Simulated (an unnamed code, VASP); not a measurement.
# Two plane-wave programs on TiO

```
CELL_PARAMETERS angstrom
2.70834 0.00000 0.00000
0.00000 2.70834 0.00000
0.00000 0.00000 2.70834
ATOMIC_POSITIONS crystal
Ti 0.00000 0.00000 0.00000
O 0.50000 0.50000 0.50000
```

The cell comes from a database or a generator and needn't be the stable form of this composition.

Alike in both runs: task single point; functional HSE(alpha, omega); k mesh 5 × 5 × 5; occupations fermi-dirac, width 0.05 eV; no spin polarisation.

```csv
,VASP,unnamed code
version,VASP 6.6.1,unnamed code
potentials or method,"VASP PAW PBE potentials, release 64 (Ti_sv, O)",unnamed-code PAW
plane-wave cutoff (eV),520,420
valence electrons in the cell,18,18
```

|  | VASP | unnamed code | unnamed code less VASP |
| --- | --- | --- | --- |
| gap on the k mesh at the Fermi level (eV) | none | none | - |
| pressure (GPa) | -21.0 | -21.3 | -0.25 |

A gap of «none» marks a metal or a gap that the smearing closes.

Caveats: the k mesh is coarse (spacing up to 0.46 Å⁻¹), so the values aren't converged, least of all with exact exchange; the PAW data sets were made with another functional, which shifts forces and pressure a little (VASP); the pressure holds a Pulay correction of +0.5 GPa for the finite cutoff (unnamed code); the PAW data sets come from PBE, with cores solved anew for the run's functional, which leaves a small shift of forces and pressure (unnamed code); the thresholds are loose for stress (unnamed code).

Run times:

- unnamed code: 16 s of wall time on 1 thread of an Intel Xeon at 2.3 GHz, started by `dft run input.yaml --threads 1 --pin off --max-ram 3584MiB --backend cpu --events-out ev --progress --plain --runs-dir out`.

Each time is that of a single run on a shared host, so it is rough. A run may also have computed things that aren't shown. The unnamed code was a development build.
